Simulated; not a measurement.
# CuO (P6_3mc): a series of runs

The runs below take CuO through density of states, electric field gradients, with PBE.

Program: an electronic-structure code. These are calculated values, not measurements. Logs are shortened: lines on timing, memory, paths and dates and some standing lists are left out, and cuts for length are marked.

### Step 1. The structure

The structure is hexagonal, space group P6_3mc (No. 186). Conventional cell: a = 3.288 Å, b = 3.288 Å, c = 5.385 Å, α = 90.00°, β = 90.00°, γ = 120.00°. Around Cu (site symmetry 3m) lie 4 O at 2.01 to 2.02 Å. Around O (site symmetry 3m) lie 4 Cu at 2.01 to 2.02 Å.

Measurements of this composition are mostly on another form, of space group No. 15.

### Step 2. Density of states, PBE

Contents of input.yaml:

```yaml
crystal:
  lattice:
    - [3.28802443, 0.0, 0.0]
    - [-1.64401221, 2.84751268, 0.0]
    - [0.0, 0.0, 5.38502486]
  atoms:
    - { symbol: Cu, position: [0.6666666667, 0.3333333333, 0.0] }
    - { symbol: Cu, position: [0.3333333333, 0.6666666667, 0.5] }
    - { symbol: O, position: [0.6666666667, 0.3333333333, 0.6252] }
    - { symbol: O, position: [0.3333333333, 0.6666666667, 0.1252] }
kpoints:
  mp_grid: { grid: [9, 9, 5] }
scf:
  occupations: { method: fermi_dirac, width: 0.05 }
hamiltonian:
  xc: pbe
  pseudopotentials: { kind: all_electron, datasets: crystal }
output:
  forces: true
  stress: true
  eigenvalues: true
  dos: { projected: false, de: 0.2, e_range: [-20, 8] }
```

Potentials or basis: all-electron PAW datasets made for the crystal.

The run is started by

```bash
> dft run input.yaml --threads 2 --pin off --max-ram 6144MiB --backend cpu --events-out ev --progress --plain --runs-dir out
```

Log:

```text
Warning: RAYON_NUM_THREADS=2 ignored (pool sized by the plan → 2); use --threads N
hamiltonian.pseudopotentials.datasets: crystal makes datasets for this crystal and solves the spheres of its atoms anew in each pass: cutoff 440.0 eV, the density's 1760.0 eV; for an error of 0.50 meV an atom under PBE, 2.0 meV for the cell; an energy difference from a run of another recipe may be off by several times the error for the cell, under r2SCAN by more, where some 0.1 meV an atom stays at smaller errors; O in spheres of 0.926 Å, 6 of its electrons in bands; Cu in spheres of 1.085 Å, 11 of its electrons in bands, 8 on its site; only band paths and densities of states list, in semicore columns, the levels of the semicore shells that are solved separately: 3s of Cu, 3p of Cu
Engine: dft, x86_64-unknown-linux-gnu
Pseudopotentials: kind: all_electron
Pseudopotential: Cu, paw, valence charge 19, recommended cutoff 440 eV (normal), crystal/all_electron/pbe/scalar/gaussian/Cu, Koelling and Harmon's equation, gaussian nucleus
Pseudopotential: O, paw, valence charge 6, recommended cutoff 440 eV (normal), crystal/all_electron/pbe/scalar/gaussian/O, Koelling and Harmon's equation, gaussian nucleus
Functional definition: PBE
  parameter kappa = 0.804
  parameter beta = 0.06672455060314922
  exchange = pbe_x(kappa = kappa, mu = beta*pi^2/3)
  correlation = pbe_c(beta = beta)
Crystal: 4 atoms, lattice volume = 50.418 Å³
Basis set: ecut = 440 eV, 1099 PW (Γ), exchange–correlation on 48×48×80 points (8 copies of the dense FFT grid, shifted against one another)
Bands: 21, of which v1, the nominal top of the filled ones, is band 17 counted from 1 (16 counted from 0)
Symmetry: 12 space group operations
Space group: P63mc (ITA 186), of the structure as read, at distance tolerance 3.7e-5 Å
k-points: 36 of 405 (time reversal used)
Non-local potential: Cu, projectors of the file, l = 0: 1, l = 1: 1, l = 2: 2
Non-local potential: O, projectors of the file, l = 0: 1, l = 1: 2
PAW form: soft (Blöchl's): semilocal exchange-correlation on the pseudo side does not see the compensation charge
PAW one-centre angular grid: Cu, 590 points (default); XC on its mesh's 1847 points in the sphere
PAW one-centre angular grid: O, 110 points (default); XC on its mesh's 1919 points in the sphere
Initial density: superposition of atomic densities (neutral atoms: chi_scale 0, normalization atom)
Initial wavefunctions: pseudopotential atomic-orbital guess
Functional: x = pbe(κ = 0.804, μ = 0.2195149727645171), c = pbe(β = 0.06672455060314922)
iter 1 solved again at ethr=8.50e-2 eV; its pass at ethr=1.00e-1 eV (dr2=2.89e1 eV) is discarded
SCF iter   1: F=—  HF=-94167.916893 eV  |F-HF|=—  |Δ(HF+E_count)|=         —  Δρ=2.40e-1  dr2=2.95e1  ethr=8.50e-2  ⟨swp⟩=2.0  Hψ=3694  notcnv=0
preconditioner: auto → Kerker (q_TF=auto, 2.555 Å⁻¹)  [metal: Δε(μ)=0.007 eV  Ē_g=9.098 eV  σ=0.050 eV  W_gap=0.04  n_scr=22 (ndim 8)  ℏωp=30.5 eV  f_vac=0.000  D(μ)=11.43/eV (n_scr^D=232)]
SCF iter   2: F=—  HF=-94164.013684 eV  |F-HF|=—  |Δ(HF+E_count)|=    3.90e0  Δρ=1.27e-1  dr2=4.35e0  ethr=8.50e-2  ⟨swp⟩=3.1  Hψ=1953  notcnv=0  defer=1
SCF iter   3: F=—  HF=-94162.193885 eV  |F-HF|=—  |Δ(HF+E_count)|=    1.82e0  Δρ=4.49e-2  dr2=1.28e0  ethr=1.28e-2  ⟨swp⟩=3.0  Hψ=1919  notcnv=0
SCF iter   4: F=—  HF=-94161.921043 eV  |F-HF|=—  |Δ(HF+E_count)|=   2.73e-1  Δρ=2.47e-2  dr2=1.32e-1  ethr=3.77e-3  ⟨swp⟩=2.4  Hψ=1528  notcnv=0
SCF iter   5: F=—  HF=-94161.920859 eV  |F-HF|=—  |Δ(HF+E_count)|=   1.85e-4  Δρ=1.31e-2  dr2=4.80e-2  ethr=3.87e-4  ⟨swp⟩=2.4  Hψ=1891  notcnv=0  defer=4
iter 6 solved again at ethr=5.52e-6 eV; its pass at ethr=1.41e-4 eV (dr2=1.88e-3 eV) is discarded
SCF iter   6: F=—  HF=-94161.920695 eV  |F-HF|=—  |Δ(HF+E_count)|=   1.63e-4  Δρ=2.22e-3  dr2=1.90e-3  ethr=5.52e-6  ⟨swp⟩=2.3  Hψ=3294  notcnv=0  defer=3
SCF iter   7: F=—  HF=-94161.921025 eV  |F-HF|=—  |Δ(HF+E_count)|=   3.30e-4  Δρ=8.68e-4  dr2=4.95e-4  ethr=5.52e-6  ⟨swp⟩=2.3  Hψ=1418  notcnv=0
SCF iter   8: F=—  HF=-94161.921262 eV  |F-HF|=—  |Δ(HF+E_count)|=   2.37e-4  Δρ=3.87e-4  dr2=5.65e-5  ethr=1.45e-6  ⟨swp⟩=3.0  Hψ=1501  notcnv=0
SCF iter   9: F=—  HF=-94161.921310 eV  |F-HF|=—  |Δ(HF+E_count)|=   4.71e-5  Δρ=1.27e-4  dr2=7.23e-6  ethr=1.66e-7  ⟨swp⟩=3.0  Hψ=1569  notcnv=0
SCF iter  10: F=—  HF=-94161.921319 eV  |F-HF|=—  |Δ(HF+E_count)|=   9.55e-6  Δρ=6.27e-5  dr2=2.12e-6  ethr=2.13e-8  ⟨swp⟩=3.0  Hψ=1838  notcnv=0
SCF iter  11: F=—  HF=-94161.921320 eV  |F-HF|=—  |Δ(HF+E_count)|=   7.22e-7  Δρ=3.44e-5  dr2=6.57e-7  ethr=6.22e-9  ⟨swp⟩=3.0  Hψ=1456  notcnv=0
SCF iter  12: F=-94161.921320 eV  HF=-94161.921320 eV  |F-HF|=9.50e-9  |Δ(HF+E_count)|=   1.43e-7  Δρ=4.20e-6  dr2=9.45e-9  ethr=1.93e-9  ⟨swp⟩=3.0  Hψ=1626  notcnv=0
SCF 1 converged in 12 iterations: F = -94161.921318 eV  dr2 = 9.45e-9
  Residual-converged pass: ⟨swp⟩=3.6  Hψ=1980  notcnv=0  max |occ|·‖R‖ = 6.7e-6 eV (tolerance 6.7e-6 eV)  dr2=9.60e-9  dr2_onsite=6.23e-9  max |Δocc| = 5.2e-10
SCF converged after 12 iterations
Free energy (F): -94161.921318 eV
Harris-Foulkes:  -94161.921318 eV  (|F-HF|=9.50e-9)
Internal energy: -94161.870501 eV  (E = F + TS)
E sigma→0 (E₀):  -94161.895909 eV
Entropy (-TS):   -0.050817 eV (-12.704 meV/atom)
Past the cutoff: the bands carry plane waves up to 1.75 times it, of which those up to 1.5 times it add -0.000170 eV an atom, each by itself; the spheres take 0.000176 eV an atom off the energy for waves past 1.75 times it
By the cutoff:   a pressure is off by up to 0.007 GPa (1.2 times the spheres' own share and the shells' term, over an atom's volume, and 0.004 GPa: a bound that held against runs at twice the plane waves)
Past the cutoffs: a stress includes 0.0021 GPa for waves and charges beyond them, in addition to the slope of what the spheres take
In the spheres:  the bands' charges fall short by 9.8e-7 e at most (sound up to 1e-3), those of shells solved beside the bands by 1.3e-7 e (sound up to 5e-4)
Fermi energy:    8.286709 eV
--- Per-component energies (eV) ---
  E_band       = 134.595181
  E_kinetic    = 590.961877
  E_local      = -8186.228724  (includes V_loc(G=0)·N_el)
  E_nonlocal   = 318.467264
  E_hartree    = 3933.193819
  E_xc         = -232.106179
  E_vxc        = -280.377178  (∫ρ·V_xc dr)
  E_paw        = -97511.884056  (= ΣΔE_a)
  E_vpaw       = -13291.584885  (= ΣTr[D̂ρ^β])
  E_ewald      = -6191.243701
  E_smearing   = -0.050817  (= −TS)
  E_closure    = 13116.969199  (closes the sum)
  Σ components = -94161.921318   (vs F -94161.921318, Δ=0.00e0)
  The terms above E_closure are by the made datasets' own strengths, without shells solved beside the bands.
--- Forces (eV/Å), atoms counted from 1 ---
  atom   1  Cu    -0.00000000    -0.00000000    -0.07331346
  atom   2  Cu     0.00000000     0.00000000    -0.07331346
  atom   3  O      0.00000000    -0.00000000     0.07330798
  atom   4  O      0.00000000     0.00000000     0.07330798
  max |Σ_I F_I| component: 1.10e-5 eV/Å
--- Stress (GPa, compression-positive) ---
       -9.580072       0.000000      -0.000000
        0.000000      -9.580072      -0.000000
       -0.000000      -0.000000      -8.182018
  P = ⅓ Tr σ = -9.1141 GPa (-91.141 kbar)
  It holds what live shells' own plane waves past their cutoff add
--- Band table (eV; the first three rows and the last of 36) ---
  k-point 0: bands = ["-10.0247", "-9.4783", "2.8711", "3.9454", "3.9454", "3.9588", "4.1367", "4.1367", "6.3477", "6.3477", "6.6126", "6.6126", "6.7055", "8.3105", "8.3105", "8.9184", "9.0260", "9.0260", "9.2028"]
  k-point 1: bands = ["-9.9745", "-9.5325", "2.9215", "3.7900", "3.9573", "3.9573", "4.1113", "4.1113", "6.3803", "6.3803", "6.5971", "6.5971", "6.9015", "8.3764", "8.3764", "8.4485", "8.9570", "8.9570", "9.9198"]
  k-point 2: bands = ["-9.8410", "-9.6722", "3.1030", "3.4284", "3.9944", "3.9944", "4.0527", "4.0527", "6.4599", "6.4599", "6.5441", "6.5441", "7.3786", "7.9286", "8.5533", "8.5533", "8.7761", "8.7761", "11.0171"]
  k-point 35: bands = ["-9.3514", "-9.3514", "3.3058", "3.3058", "3.6764", "3.6831", "4.5170", "4.5170", "6.2504", "6.3149", "6.6713", "6.6713", "6.9282", "6.9282", "7.0780", "7.3498", "7.8681", "7.8681", "16.2491"]
```

Wall time 11 s (2 threads of Intel Xeon at 2.60GHz (Ice Lake), shared host); peak memory 0.74 GiB.

What came out:

```
Free energy            : -94161.9213 eV
Pressure               : -9.1 GPa
Largest force          : 0.073 eV/Å
Band gap on the k mesh : none (metal or under the smearing width)
```

Forces on the atoms (eV/Å):
```
Cu   0.000  0.000 -0.073
Cu   0.000  0.000 -0.073
O    0.000  0.000  0.073
O    0.000  0.000  0.073
```

Stress tensor (GPa, compression positive):
```
-9.58  0.00  0.00
 0.00 -9.58  0.00
 0.00  0.00 -8.18
```

States per cell in windows of 1 eV (zero at the Fermi level; states under -8 eV left out):
```tsv
from (eV)	total
-8.0	0.00
-7.0	0.00
-6.0	2.89
-5.0	7.00
-4.0	2.11
-3.0	1.16
-2.0	10.66
-1.0	6.19
0.0	1.99
1.0	0.04
2.0	0.19
3.0	0.34
4.0	0.55
5.0	0.96
6.0	1.13
7.0	0.99
```

Caveat: the program warned that the printed levels may be off, so bands, gaps and densities of states are rough; the run has no spin polarisation; semilocal functionals often make such compounds metallic where correlation or magnetic order opens a gap, which also shifts bond lengths.

(Continued in part 2 of 2.)
